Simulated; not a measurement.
**Two self-consistent states of CuF2**

Aim: solve CuF2 (a structure type of another compound, with these elements put in) from each of its saved states, at one geometry and mesh, and see which is lowest and how they differ.

Program: an electronic-structure code. Level of theory: DFT, PBE, with U_eff = 5.18 eV on Cu d, plane waves, PAW. These are calculated values, not measurements.

## (1) The structure

The structure is orthorhombic, space group Pnnm (No. 58). The conventional cell has a = 3.796 Å, b = 4.633 Å, c = 2.893 Å, α = 90.00°, β = 90.00°, γ = 90.00°. Around Cu (site symmetry 2/m) lie 6 F at 1.91 to 1.93 Å. F (site symmetry m) is surrounded by 1 F at 1.89 Å and 3 Cu at 1.91 to 1.93 Å.

As a file:

```cif
data_structure
_symmetry_space_group_name_H-M 'P 1'
_symmetry_Int_Tables_number 1
_cell_length_a 3.7963
_cell_length_b 4.6333
_cell_length_c 2.8934
_cell_angle_alpha 90.000
_cell_angle_beta 90.000
_cell_angle_gamma 90.000
_cell_volume 50.89
loop_
_atom_site_label
_atom_site_type_symbol
_atom_site_fract_x
_atom_site_fract_y
_atom_site_fract_z
_atom_site_occupancy
Cu1 Cu 0.00000 0.00000 0.00000 1
Cu2 Cu 0.50000 0.50000 0.50000 1
F1 F 0.20000 0.37800 0.00000 1
F2 F 0.80000 0.62200 0.00000 1
F3 F 0.70000 0.12200 0.50000 1
F4 F 0.30000 0.87800 0.50000 1
```

The states: A, Cu1 down, Cu2 up (collinear spin); B, Cu1 up, Cu2 up (collinear spin). Each run reads its own saved solution as saved_state.

## (2) Run from state A

input.yaml reads:

```yaml
crystal:
  lattice:
    - [3.7962903, 0.0, 0.0]
    - [0.0, 4.63325447, 0.0]
    - [0.0, 0.0, 2.893431]
  atoms:
    - { symbol: Cu, position: [0.0, 0.0, 0.0] }
    - { symbol: Cu, position: [0.5, 0.5, 0.5] }
    - { symbol: F, position: [0.2, 0.378, 0.0] }
    - { symbol: F, position: [0.8, 0.622, 0.0] }
    - { symbol: F, position: [0.7, 0.122, 0.5] }
    - { symbol: F, position: [0.3, 0.878, 0.5] }
  symmetry: { detect: false, time_reversal: true }
kpoints:
  mp_grid: { grid: [5, 4, 6], shift: [0.0, 0.5, 0.5] }
  band_path:
    path:
      - [0.0, 0.0, 0.0]
      - [0.5, 0.0, 0.0]
      - [0.5, 0.5, 0.0]
      - [0.0, 0.5, 0.0]
      - [0.0, 0.0, 0.0]
      - [0.0, 0.0, 0.5]
      - [0.5, 0.0, 0.5]
      - [0.5, 0.5, 0.5]
      - [0.0, 0.5, 0.5]
    npoints: 6
magnetization:
  spin_polarized: true
scf:
  occupations: { method: gaussian, width: 0.0766 }
  lower_state_search: "off"
  max_iter: 200
hamiltonian:
  pseudopotentials: { kind: paw }
  xc: pbe
  hubbard:
    projectors: all-electron-ortho-atomic
    sites: [{ species: Cu, l: d, u_eff: 5.18 }]
basis:
  ecutwfc: 420
  fft_grid_basis: typed
output:
  forces: true
  stress: true
  eigenvalues: true
  bader: true
  populations: true
  elf: true
  write_potential: true
  volumetric_format: npy
  dos:
    e_range: [-12, 8]
    de: 0.05
    projected: { site_lists: { Cu: [Cu], F: [F] } }
checkpoint:
  read: saved_state
```

Standard output, shortened:

```text
Warning: checkpoint.read: basis.xc_grid differs: saved 1, current 2 (points along each axis for each point of the dense box; where the key is left out runs that use forces, runs that use the stress, dielectric runs by a finite field, finite-displacement phonons, runs of [...]
Warning: RAYON_NUM_THREADS=1 ignored (pool sized by the plan → 1); use --threads N
Cu: projections on atomic orbitals take those of the free atom [Ne] 3s2 3p6 3d10 4s1, of charge +0.00 (hamiltonian.pseudopotentials.projection_atoms); the dataset's partial waves leave at most 2.0e-6 of an orbital's norm unspanned inside its sphere
F: projections on atomic orbitals take those of the free atom [He] 2s2 2p5, of charge +0.00 (hamiltonian.pseudopotentials.projection_atoms); the dataset's partial waves leave at most 1.6e-8 of an orbital's norm unspanned inside its sphere
[...]
Pseudopotentials: kind: paw
Pseudopotential: Cu, paw, valence charge 19, recommended cutoff 420 eV (normal), Cu.paw
Pseudopotential: F, paw, valence charge 7, recommended cutoff 420 eV (normal), F.paw
Functional definition: PBE
[...]
Crystal: 6 atoms, lattice volume = 50.893 Å³
Basis set: ecut = 420 eV, 987 PW (Γ), exchange–correlation on 54×64×40 points (8 copies of the dense FFT grid, shifted against one another)
Bands: 40, of which v1, the nominal top of the filled ones, is band 33 counted from 1 (32 counted from 0)
Symmetry: 1 space group operations
k-points: 60 of 120 (time reversal used)
[...]
Per-site moments (μB) at R_I (Å): [(-0.7657291919721523, 0.7874073262358385), (0.7657238591033668, 0.7874073262358385), (-0.029497878132988573, 0.7809174453250569), (-0.029497885812844352, 0.7809174453250569), (0.02950126925828429, 0.7809174453250569), (0.029501261742774187, 0.7809174453250569)]
Free energy (F): -16476.097153 eV
[...]
E sigma→0 (E₀):  -16476.097153 eV
Fermi energy:    11.429252 eV
[...]
--- Forces (eV/Å), atoms counted from 1 ---
  atom   1  Cu     0.00000002    -0.00000001     0.00000002
  atom   2  Cu    -0.00000012    -0.00000004    -0.00000002
  atom   3  F      2.04119016    -3.32426720     0.00012347
  atom   4  F     -2.04118999     3.32426704    -0.00012347
  atom   5  F      2.04117958     3.32426877     0.00058255
  atom   6  F     -2.04117970    -3.32426890    -0.00058253
[...]
--- Stress (GPa, compression-positive) ---
       77.169997       0.000045      -0.005107
        0.000096      44.119022       0.001959
       -0.005117       0.001950      57.570777
  P = ⅓ Tr σ = 59.6199 GPa (596.199 kbar)
--- Band table (eV; the first three rows and the last of 120) ---
[...]
Occupation matrices written to <dir>
--- Löwdin populations: 6 sites ---
  site symbol       q [e]    m [muB]
     0     Cu     17.6495    -0.7464
     1     Cu     17.6495     0.7464
     2      F      7.6079    -0.0356
     3      F      7.6079    -0.0356
     4      F      7.6079     0.0356
     5      F      7.6079     0.0356
  spilling = 0.004085 (of n_electrons = 66.000000)
--- Bader charges: 6 sites ---
  site symbol  charge [e]  shift [e]    m [muB]
     0     Cu      1.3830     0.0084    -0.7802
     1     Cu      1.3829     0.0084     0.7802
     2      F     -0.6915     0.0042    -0.0327
     3      F     -0.6915     0.0042    -0.0327
     4      F     -0.6915     0.0042     0.0327
     5      F     -0.6915     0.0042     0.0327
  estimated error of the sums over rays = 2.0e-4 e
```

It took 66 s on 1 thread of an x86-64 CPU, shared host; peak memory 0.61 GiB.

## (3) State A: levels and charges

States per cell by energy window, from dos.tsv and pdos.tsv (tetrahedra; eV from the Fermi level):

```csv
from,to,total,up,down,Cu d,F p
-8.0,-7.0,4.93,2.46,2.46,1.88,2.89
-7.0,-6.0,5.22,2.61,2.61,2.01,3.06
-6.0,-5.0,7.38,3.69,3.69,4.02,3.22
-5.0,-4.0,7.48,3.74,3.74,3.86,3.50
-4.0,-3.0,3.47,1.74,1.73,1.96,1.42
-3.0,-2.0,3.92,1.96,1.96,1.34,2.42
-2.0,-1.0,5.11,2.55,2.55,1.42,3.59
-1.0,0.0,0.11,0.05,0.05,0.04,0.07
0.0,1.0,0.09,0.05,0.05,0.07,0.02
1.0,2.0,1.91,0.95,0.95,1.45,0.41
2.0,3.0,0.00,0.00,0.00,0.00,0.00
3.0,4.0,0.00,0.00,0.00,0.00,0.00
4.0,5.0,0.09,0.04,0.04,0.00,0.01
5.0,6.0,0.27,0.14,0.14,0.00,0.04
```

By element, from the tables in the log (a charge is positive for electrons lost): Löwdin charges also hold the electrons that the projection spills.

```csv
element,atoms,Bader charge (e),Bader volume (Å³),Löwdin charge (e),"Bader moment, size (μB)"
Cu,2,+1.38,7.6,+1.35,0.78
F,4,-0.69,8.9,-0.61,0.03
```

Löwdin charges rest on a small set of atomic orbitals that misses 0.4 % of the electrons, so they need not add up to the cell's charge and can differ from Bader's even in sign.

Eigenvalues of the corrected shells' occupation matrices:

```csv
atom,shell,spin,eigenvalues
Cu1,d,up,0.23 1.00 1.00 1.00 1.00
Cu1,d,down,0.99 0.99 1.00 1.00 1.00
Cu2,d,up,0.99 0.99 1.00 1.00 1.00
Cu2,d,down,0.23 1.00 1.00 1.00 1.00
```

The main site moments: Cu1 down, Cu2 up.

## (4) Run from state B

input.yaml: that of step 2 with these lines changed.

```diff
@@ -6,4 +6,4 @@
   atoms:
-    - { symbol: Cu, position: [0.0, 0.0, 0.0] }
-    - { symbol: Cu, position: [0.5, 0.5, 0.5] }
+    - { symbol: Cu, position: [0.0, 0.0, 0.0], spin: 1.0 }
+    - { symbol: Cu, position: [0.5, 0.5, 0.5], spin: 1.0 }
     - { symbol: F, position: [0.2, 0.378, 0.0] }
@@ -12,19 +12,7 @@
     - { symbol: F, position: [0.3, 0.878, 0.5] }
-  symmetry: { detect: false, time_reversal: true }
 kpoints:
   mp_grid: { grid: [5, 4, 6], shift: [0.0, 0.5, 0.5] }
-  band_path:
-    path:
-      - [0.0, 0.0, 0.0]
-      - [0.5, 0.0, 0.0]
-      - [0.5, 0.5, 0.0]
-      - [0.0, 0.5, 0.0]
-      - [0.0, 0.0, 0.0]
-      - [0.0, 0.0, 0.5]
-      - [0.5, 0.0, 0.5]
-      - [0.5, 0.5, 0.5]
-      - [0.0, 0.5, 0.5]
-    npoints: 6
 magnetization:
   spin_polarized: true
+  initial_magnetization: 2
 scf:
```

Standard output, shortened:

```text
Warning: checkpoint.read: basis.xc_grid differs: saved 1, current 2 (points along each axis for each point of the dense box; where the key is left out runs that use forces, runs that use the stress, dielectric runs by a finite field, finite-displacement phonons, runs of [...]
Warning: RAYON_NUM_THREADS=1 ignored (pool sized by the plan → 1); use --threads N
Cu: projections on atomic orbitals take those of the free atom [Ne] 3s2 3p6 3d10 4s1, of charge +0.00 (hamiltonian.pseudopotentials.projection_atoms); the dataset's partial waves leave at most 2.0e-6 of an orbital's norm unspanned inside its sphere
F: projections on atomic orbitals take those of the free atom [He] 2s2 2p5, of charge +0.00 (hamiltonian.pseudopotentials.projection_atoms); the dataset's partial waves leave at most 1.6e-8 of an orbital's norm unspanned inside its sphere
[...]
[... 2 set-up lines as earlier in the session ...]
[...]
  atom   4  F     -2.06000311     3.28324355     0.00000000
  atom   5  F      2.06000311     3.28324355     0.00000000
  atom   6  F     -2.06000311    -3.28324355     0.00000000
[...]
--- Stress (GPa, compression-positive) ---
       77.403406       0.000000       0.000000
        0.000000      44.535168       0.000000
        0.000000       0.000000      57.486719
  P = ⅓ Tr σ = 59.8084 GPa (598.084 kbar)
--- Band table (eV; the first three rows and the last of 36) ---
[...]
Occupation matrices written to <dir>
--- Löwdin populations: 6 sites ---
  site symbol       q [e]    m [muB]
     0     Cu     17.6457     0.7617
     1     Cu     17.6457     0.7617
     2      F      7.6094     0.1151
     3      F      7.6094     0.1151
     4      F      7.6094     0.1151
     5      F      7.6094     0.1151
  spilling = 0.004103 (of n_electrons = 66.000000)
--- Bader charges: 6 sites ---
  site symbol  charge [e]  shift [e]    m [muB]
     0     Cu      1.3858     0.0084     0.8044
     1     Cu      1.3859     0.0084     0.8044
     2      F     -0.6929     0.0042     0.0978
     3      F     -0.6929     0.0042     0.0978
     4      F     -0.6929     0.0042     0.0978
     5      F     -0.6929     0.0042     0.0978
  estimated error of the sums over rays = 2.0e-4 e
```

Wall time 45 s (1 thread of an x86-64 CPU, shared host); peak memory 0.45 GiB.

## (5) What state B looks like

Counts of states in windows (eV from the Fermi level; tetrahedra), total and projected:

```csv
from,to,total,up,down,Cu d,F p
-8.0,-7.0,5.30,2.61,2.69,1.82,3.27
-7.0,-6.0,5.00,2.64,2.36,1.97,2.87
-6.0,-5.0,7.55,3.85,3.70,3.96,3.43
-5.0,-4.0,7.68,3.63,4.05,3.92,3.64
-4.0,-3.0,4.78,1.98,2.79,2.69,1.97
-3.0,-2.0,2.45,1.72,0.73,0.89,1.45
-2.0,-1.0,5.38,3.29,2.10,1.38,3.85
-1.0,0.0,1.23,0.06,1.17,0.43,0.79
0.0,1.0,0.21,0.00,0.21,0.17,0.02
1.0,2.0,1.79,0.00,1.79,1.36,0.40
2.0,3.0,0.00,0.00,0.00,0.00,0.00
3.0,4.0,0.00,0.00,0.00,0.00,0.00
4.0,5.0,0.06,0.03,0.02,0.00,0.01
```

By element, from the tables in the log (a charge is positive for electrons lost): Löwdin charges also hold the electrons that the projection spills.

```csv
element,atoms,Bader charge (e),Bader volume (Å³),Löwdin charge (e),"Bader moment, size (μB)"
Cu,2,+1.39,7.6,+1.36,0.80
F,4,-0.69,8.9,-0.61,0.10
```

The Löwdin projection spills 0.4 % of the electrons and depends on the orbitals chosen; where it disagrees with Bader's partition, neither is an observable.

Eigenvalues of the corrected shells' occupation matrices:

```csv
atom,shell,spin,eigenvalues
Cu1,d,up,0.99 0.99 1.00 1.00 1.00
Cu1,d,down,0.23 0.99 1.00 1.00 1.00
Cu2,d,up,0.99 0.99 1.00 1.00 1.00
Cu2,d,down,0.23 0.99 1.00 1.00 1.00
```

The main site moments: Cu1 up, Cu2 up.

## (6) Results

```csv
state,free energy (meV/atom),largest site moment (μB),size of the net moment (μB/cell),gap (eV),pressure (GPa),largest force (eV/Å),SCF cycles
A,0.0,0.77,0.00,1.73,59.6,3.90,8
B,3.9,0.79,2.00,1.25,59.8,3.88,11
```

What this shows: State A wins by 3.9 meV per atom over B. The atoms are far from rest (forces to 3.9 eV/Å), so order and character hold for this geometry alone. Gaps that take in a band path and gaps read on the mesh alone aren't sampled alike. Every run converged, so convergence alone does not show that a state is the lowest.

Keep in mind: atoms or cell far from equilibrium.
